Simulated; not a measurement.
Mg started on a C site and a C vacancy, 6.16 Å apart on the ideal sites in diamond, 63 atoms, charge 0

Level of theory: DFT, PBEsol, PAW, plane waves.

Command:

```sh
dft run in.yaml --threads 7 --pin off --max-ram 13300MiB --runs-dir r --events-out ev --progress --plain
```

The input less its lattice and atoms (starting moments on atoms near the defect: 2 μB in all):

```yaml
crystal:
  symmetry: { detect: false }
kpoints:
  mp_grid: { grid: [1, 1, 1], shift: [0.25, 0.25, 0.25] }
hamiltonian:
  xc: pbesol
magnetization:
  spin_polarized: true
scf:
  occupations: { method: fermi_dirac, width: 0.01 }
relax:
  f_tol: 0.03
  max_steps: 80
  escape_saddle: false
  adjacent_minimum: "off"
output:
  forces: true
  eigenvalues: true
  populations: true
```

Start:

```
C Mg
1.0
     7.10761    0.00000    0.00000
     0.00000    7.10761    0.00000
     0.00000    0.00000    7.10761
C Mg
62 1
Direct
  0.99644 0.99573 0.49584
  0.00086 0.50589 0.00385
  0.99681 0.49743 0.49976
  0.50075 0.99743 0.00120
  0.49930 0.99516 0.50004
  0.50448 0.50113 0.00475
  0.12779 0.11618 0.12183
  0.12502 0.12501 0.62337
  0.12635 0.62894 0.12299
  0.12732 0.62986 0.62770
  0.62336 0.12638 0.12399
  0.63034 0.12791 0.62297
  0.62293 0.62938 0.12307
  0.62537 0.62499 0.63008
  0.25133 0.25087 0.99738
  0.25540 0.24910 0.50000
  0.25026 0.75396 0.00098
  0.25288 0.75093 0.50012
  0.74797 0.24681 0.99875
  0.74685 0.24543 0.50060
  0.75426 0.74917 0.00350
  0.75334 0.74999 0.49573
  0.37287 0.37727 0.12157
  0.37608 0.37501 0.62535
  0.37476 0.87215 0.12277
  0.37200 0.87469 0.62382
  0.87479 0.37189 0.12718
  0.87059 0.37628 0.62553
  0.87339 0.87386 0.12164
  0.87352 0.87602 0.62439
  0.25550 0.00303 0.24857
  0.24782 0.00272 0.74736
  0.24962 0.49284 0.24745
  0.24616 0.49657 0.74989
  0.74747 0.99915 0.25148
  0.75016 0.00420 0.74930
  0.74852 0.50413 0.25043
  0.74799 0.49658 0.75079
  0.38045 0.12630 0.37707
  0.37073 0.12226 0.87642
  0.37488 0.62269 0.37288
  0.37175 0.62025 0.87550
  0.87598 0.12564 0.37614
  0.87334 0.12395 0.87388
  0.87410 0.62401 0.37071
  0.87430 0.62772 0.87650
  0.00009 0.25331 0.24605
  0.99750 0.24670 0.75078
  0.00128 0.74879 0.24804
  0.00081 0.75223 0.75167
  0.49966 0.25261 0.25332
  0.50234 0.25365 0.74518
  0.49982 0.75061 0.24719
  0.49893 0.75415 0.75315
  0.12175 0.37717 0.37678
  0.12373 0.37601 0.87584
  0.12152 0.87628 0.38081
  0.12540 0.87659 0.88191
  0.62421 0.37680 0.36884
  0.62321 0.37830 0.87487
  0.62852 0.87365 0.37074
  0.62296 0.87488 0.87060
  0.49371 0.50680 0.49966
```

Steps:

| step | energy less the first (eV) | largest force component (eV/Å) |
| --- | --- | --- |
| start | 0.000 | 14.169 |
| 1 | -8.774 | 6.506 |
| 2 | -11.859 | 0.894 |
| 3 | -11.955 | 0.147 |
| 4 | -11.957 | 0.041 |
| 5 | -11.958 | 0.028 |

A structure on the way, about -11.86 eV from the start:

```
C Mg
1.0
     7.10761    0.00000    0.00000
     0.00000    7.10761    0.00000
     0.00000    0.00000    7.10761
C Mg
62 1
Direct
  0.99973 0.00042 0.50028
  0.99949 0.50083 0.99952
  0.00079 0.50059 0.49980
  0.50051 0.00011 0.00014
  0.49970 0.00093 0.50017
  0.49937 0.50014 0.00053
  0.13675 0.13508 0.13577
  0.12171 0.12250 0.62405
  0.12074 0.62563 0.12087
  0.12413 0.62413 0.62347
  0.62427 0.12235 0.12246
  0.62239 0.12550 0.62357
  0.62397 0.62418 0.12437
  0.64628 0.64506 0.64649
  0.24844 0.24821 0.00217
  0.24616 0.24724 0.50215
  0.24620 0.75392 0.99866
  0.24661 0.75191 0.49771
  0.75290 0.24662 0.99935
  0.75279 0.24818 0.49778
  0.75117 0.75267 0.00087
  0.75311 0.75322 0.50404
  0.37603 0.37626 0.12397
  0.35078 0.35219 0.64856
  0.37465 0.87935 0.12239
  0.37702 0.87387 0.62366
  0.87926 0.37534 0.12111
  0.87378 0.37678 0.62381
  0.86405 0.86638 0.13341
  0.87774 0.87835 0.62413
  0.24889 0.00241 0.24889
  0.24685 0.99947 0.75249
  0.24529 0.50250 0.24481
  0.24627 0.49847 0.75307
  0.75252 0.00044 0.24734
  0.75114 0.00060 0.75131
  0.75343 0.49871 0.24585
  0.75359 0.50366 0.75336
  0.37667 0.12470 0.37712
  0.37482 0.12208 0.87841
  0.35006 0.64669 0.34939
  0.37591 0.62429 0.87382
  0.87840 0.12340 0.37380
  0.86407 0.13252 0.86347
  0.87430 0.62533 0.37599
  0.87850 0.62484 0.87824
  0.00274 0.24851 0.24806
  0.99906 0.24636 0.75242
  0.99900 0.75423 0.24634
  0.00076 0.75253 0.75120
  0.50210 0.24779 0.24657
  0.49757 0.24669 0.75321
  0.49818 0.75225 0.24652
  0.50345 0.75203 0.75371
  0.12436 0.37655 0.37598
  0.12119 0.37433 0.87900
  0.12232 0.87930 0.37325
  0.13204 0.86756 0.86469
  0.64887 0.35282 0.35058
  0.62398 0.37589 0.87375
  0.62375 0.87426 0.37737
  0.62419 0.87805 0.87893
  0.49679 0.49825 0.49634
```

End:

```xyz
63
Lattice="7.1076 0.0000 0.0000 0.0000 7.1076 0.0000 0.0000 0.0000 7.1076" Properties=species:S:1:pos:R:3 pbc="T T T"
C     7.1047    7.1074    3.5579
C     7.1038    3.5616    7.1036
C     0.0041    3.5544    3.5533
C     3.5579    7.1074    7.1045
C     3.5531    0.0077    3.5533
C     3.5531    3.5545    0.0041
C     0.9673    0.9710    0.9673
C     0.8637    0.8651    4.4364
C     0.8579    4.4473    0.8580
C     0.8845    4.4355    4.4339
C     4.4369    0.8645    0.8632
C     4.4346    0.8907    4.4347
C     4.4334    4.4353    0.8844
C     4.5870    4.5850    4.5875
C     1.7715    1.7748    0.0117
C     1.7485    1.7528    3.5710
C     1.7568    5.3528    7.1026
C     1.7521    5.3544    3.5420
C     5.3487    1.7572    0.0004
C     5.3536    1.7569    3.5426
C     5.3345    5.3401    0.0034
C     5.3540    5.3561    3.5824
C     2.6746    2.6782    0.8836
C     2.4811    2.4869    4.6222
C     2.6592    6.2519    0.8632
C     2.6784    6.2157    4.4356
C     6.2492    2.6655    0.8644
C     6.2117    2.6780    4.4393
C     6.1335    6.1504    0.9515
C     6.2412    6.2425    4.4342
C     1.7710    0.0160    1.7710
C     1.7631    7.1071    5.3394
C     1.7439    3.5731    1.7441
C     1.7507    3.5425    5.3554
C     5.3394    7.1065    1.7633
C     5.3376    0.0020    5.3375
C     5.3555    3.5423    1.7505
C     5.3553    3.5838    5.3555
C     2.6766    0.8897    2.6766
C     2.6629    0.8697    6.2446
C     2.4666    4.6316    2.4673
C     2.6732    4.4424    6.2124
C     6.2448    0.8692    2.6628
C     6.1472    0.9433    6.1460
C     6.2126    4.4420    2.6735
C     6.2419    4.4412    6.2421
C     0.0117    1.7746    1.7715
C     0.0007    1.7577    5.3480
C     7.1023    5.3520    1.7576
C     0.0029    5.3404    5.3346
C     3.5708    1.7523    1.7481
C     3.5421    1.7574    5.3535
C     3.5413    5.3545    1.7522
C     3.5823    5.3562    5.3542
C     0.8836    2.6782    2.6748
C     0.8649    2.6659    6.2487
C     0.8634    6.2516    2.6595
C     0.9504    6.1517    6.1335
C     4.6247    2.4839    2.4788
C     4.4394    2.6778    6.2115
C     4.4355    6.2157    2.6783
C     4.4344    6.2426    6.2414
Mg    3.5222    3.5368    3.5175
```

The run converged.

Time: 45 s of wall time on 7 threads of a Neoverse-V2 processor, on a host shared with other runs; peak host memory 1.2 GiB.

Question: How much energy did the relaxation gain, and which atom moved most?

Answer: 11.96 eV in 5 steps, from a start with small random displacements; atom 41 (C) moved 0.34 Å, the median atom 0.04 Å (drift of the whole cell removed).

The moment started at 2 μB and ended at 0.0 μB; no other spin state is shown. The program warned that the state may not be the lowest. The one k point has no symmetry partners, which can distort the end along one axis.
